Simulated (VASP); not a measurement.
Write the native input for VASP 6.6.1 that does the following.

* Task: single point
* Functional: PBE
* Potentials or basis: VASP PAW PBE potentials, release 64 (Zr_sv, S)
* Cutoff: 520 eV
* k mesh: 6 × 6 × 1
* Occupations: gaussian, width 0.01 eV
* Spin: no spin polarisation
* Dipole correction: yes
* Further INCAR settings: ALGO = Normal; EDIFF = 1e-06; NBANDS = 19

The structure of ZrS2 lies in POSCAR:

```
ZrS2
1.0
    3.6927339670      0.0000000000      0.0000000000
   -1.8463669835      3.1980014248      0.0000000000
    0.0000000000      0.0000000000     30.4369424968
Zr S
1 2
Direct
    0.0000000000      0.0000000000      0.2956933010
    0.3333333333      0.6666666667      0.3428434637
    0.6666666667      0.3333333333      0.2485431383
```

The cell was built by a generator and needn't be a form met in nature.

These files were run (other wordings do the same):

INCAR

```
  PREC = Accurate
  ENCUT = 520
  EDIFF = 1E-6
  ISMEAR = 0
  SIGMA = 0.01
  LREAL = F
  LASPH = T
  NELM = 100
  ALGO = Normal
  ISIF = 2
  LWAVE = F
  LCHARG = F
  LDIPOL = T
  IDIPOL = 3
  DIPOL = 0.5 0.5 0.296
  GGA = PE
  NBANDS = 19
```

KPOINTS

```
regular mesh
0
Gamma
  6 6 1
```

Potentials or basis: VASP PAW PBE potentials, release 64 (Zr_sv, S).

Command:

```bash
$ cat potpaw_PBE.64/Zr_sv/POTCAR potpaw_PBE.64/S/POTCAR > POTCAR
$ mpirun -np 1 vasp_std > vasp.out
```

Results of the run:

The largest force is 0.102 eV/Å and the band gap on the k mesh is 1.24 eV, indirect (least direct gap 1.69 eV).

Wall time 50 s on 1 thread of Intel(R) Xeon(R) 6975P-C (Granite Rapids), on a shared host, peak memory 0.45 GiB.
